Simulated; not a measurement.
Li₂ICl as one 4-atom ordering (R-3m) on the rocksalt lattice, relaxed with r2SCAN, was run in a PAW code under altered settings. All numbers are computed, without spin polarisation but where a row says otherwise.

```
Cl I Li
1.0
     1.99113    1.14958    6.42422
    -1.99113    1.14958    6.42422
     0.00000   -2.29916    6.42422
Cl I Li
1 1 2
Cartesian
  1.9911 1.1496 6.4242
  0.0000 0.0000 9.6363
  0.0000 0.0000 5.0155
  0.0000 0.0000 14.2572
```

The base run's other keys:
```yaml
kpoints:
  mp_grid: { grid: [4, 4, 4] }
hamiltonian:
  xc: hse06
scf:
  occupations: { method: fixed }
  n_extra_bands: 5
```

It takes 11 iterations with 1749 plane waves at 420 eV and 13 k points, and leaves a mean stress of -0.13 GPa. The gap over this mesh is 4.395 eV.

Outcomes, with energy and stress as changes against the base:

| setting | outcome | ΔF (meV/atom) | Δ mean stress (GPa) | gap on the mesh (eV) | iterations |
| --- | --- | --- | --- | --- | --- |
| PBE hybrid, exx coeff 1.5, omega 0.3 1/Å | refused | – | – | – | – |
| PBE hybrid, exx coeff -0.2, omega 0.3 1/Å | refused | – | – | – | – |
| accuracy: high | converged | 0.0 | 0.0 | 4.395 | 11 |
| scf.occupations: tetrahedron | refused | – | – | – | – |

A dash marks a value that wasn't obtained or can't be compared. Stress is positive in compression.

- PBE hybrid, exx coeff 1.5, omega 0.3 1/Å. It is rejected at once. Error: invalid value for `hamiltonian.xc.exx.coeff`: must be finite and in (0, 1]; got 1.5
- PBE hybrid, exx coeff -0.2, omega 0.3 1/Å. The input is refused before any iteration. Error: invalid value for `hamiltonian.xc.exx.coeff`: must be finite and in (0, 1]; got -0.2
- scf.occupations: tetrahedron. The program doesn't start. Error: 2 input errors — fix all and re-run

Within 1 meV an atom, 0.1 GPa and 0.005 eV of the base stay: accuracy: high.

Spin-orbit coupling is left out, which matters wherever the heavy atoms make up the band edges.

The program warns that its thresholds are loose for a hybrid's stress.
